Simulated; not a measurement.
Forms of As2S: one energy to predict

All numbers below come from an electronic-structure code, DFT PBE, scalar-relativistic, plane waves, PAW. All cells share a 420 eV cutoff and Γ-centred k meshes spaced at most about 0.3 Å⁻¹ (about 0.25 or finer for metals, 2π included). No spin polarisation.

Temperature and zero-point effects are left out. Rows are sorted by volume; energies count from the lowest form computed. Coordination counts S atoms around As (those within 1.25 times the shortest such distance or 1.15 times the sum of covalent radii; the shortest distance is added where it is long for a bond; a slash parts the counts of unlike sites). The table shows 6 of 8 forms computed.

```
row                             form    source  atoms                  coordination  V (Å³/atom)  gap on mesh (eV)  ΔE (meV/atom)
  1                         P6_3/mmc  invented      6  As 5 from 2.7 Å/6 from 3.1 Å         18.5                 0            493
  2                           P6/mmm  invented      3               As 6 from 3.1 Å         18.8                 0            449
  3  anti-cadmium iodide type, P-3m1  invented      3               As 3 from 2.7 Å         19.6                 0             93
  4                           P4/mmm  invented      3               As 4 from 2.9 Å         21.1                 0              ?
  5                           I4/mmm  invented      3               As 4 from 2.9 Å         21.2                 0            400
  6                             P2_1  invented      6                          As 1         25.8              0.06              0
```

The cell of row 4:

Space group P4/mmm (No. 123). a = 3.873 Å, b = 3.873 Å, c = 4.220 Å, α = 90.00°, β = 90.00°, γ = 90.00°
| atom | site | symmetry | x | y | z |
| --- | --- | --- | --- | --- | --- |
| As | 2e | mmm. | 0.0000 | 0.5000 | 0.5000 |
| S | 1a | 4/mmm | 0.0000 | 0.0000 | 0.0000 |

Question: How far above the lowest form does the open row lie?

Answer: 0.36 eV/atom, which puts it above row 3 and below row 5. Counting S atoms around As, row 4 has As 4 from 2.9 Å and the lowest form (row 6) has As 1. The lowest form (row 6) holds As–As chains (shortest 2.55 Å); in row 4 the shortest As–As distance is 2.74 Å, near bonding range too. Shaken at random and relaxed again, this cell falls into a cell with space group P2_1 (No. 4), 0.36 eV/atom lower and the lowest form computed, so it is a saddle point or a shallow minimum.

An observed structure of this formula, if there is one, may be missing.

Weakly bound directions are ill-defined at this level, which has no dispersion term (P2_1), and this can change margins and order among such cells. Cells without such a test can be saddle points. Some types were kept out of the candidates beforehand, so the set may lack a known form.
